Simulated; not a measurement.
## CsBa₂: from a trial structure to a relaxed crystal

Theory: DFT PBE, scalar-relativistic, plane waves, PAW. Cutoff 420 eV, Γ-centred k mesh, Gaussian smearing, no spin polarisation in the final step.

The start puts CsBa₂ on the cubic Laves (C15) structure type (Fd-3m, No. 227), with Cs in place of Mg, Ba in place of Cu, at a guessed volume.

```
Cs Ba
1.0
     0.00000    4.95739    4.95739
     4.95739    0.00000    4.95739
     4.95739    4.95739    0.00000
Cs Ba
2 4
Direct
  0.00000 0.00000 0.00000
  0.25000 0.25000 0.25000
  0.62500 0.62500 0.62500
  0.12500 0.62500 0.62500
  0.62500 0.62500 0.12500
  0.62500 0.12500 0.62500
```

Cell and atoms relax at zero pressure; the relaxation can't lower the symmetry of the start. After a coarse first stage the cell is made exact in the group found at 0.06 Å.

Energies over the elements count from the elements' standard structures at the same level, with no empirical corrections.

Q: What does it relax into?

A: It keeps Fd-3m (No. 227). The result has the cubic Laves (C15) structure. Conventional cell: a = 12.505 Å. Cs has 12 Ba at 5.18 Å and 4 Cs at 5.41 Å; around Ba lie 6 Ba at 4.42 Å and 6 Cs at 5.18 Å.

```
Cs Ba
1.0
     0.00000    6.25230    6.25230
     6.25230    0.00000    6.25230
     6.25230    6.25230    0.00000
Cs Ba
2 4
Direct
  0.00000 0.00000 0.00000
  0.25000 0.25000 0.25000
  0.62500 0.62500 0.62500
  0.12500 0.62500 0.62500
  0.62500 0.62500 0.12500
  0.62500 0.12500 0.62500
```

Q: What are its volume, energy, density and gap?

A: The volume per atom is 81.47 Å³, the density is 2.77 g/cm³ and the energy over the elements is 0.17 eV/atom. The gap on the 6×6×6 mesh is 0 eV (a metal).

The final run used a 6×6×6 mesh on its 6-atom cell and 0.10 eV smearing. For metals, differences of a few meV/atom aren't resolved. A later test with randomly moved atoms came back to it. The steps took of the order of 80 core-seconds in all.

Cost: 5 runs of about 4.1 core-minutes in all, on Intel Xeon 6975P-C (Granite Rapids) (shared hosts).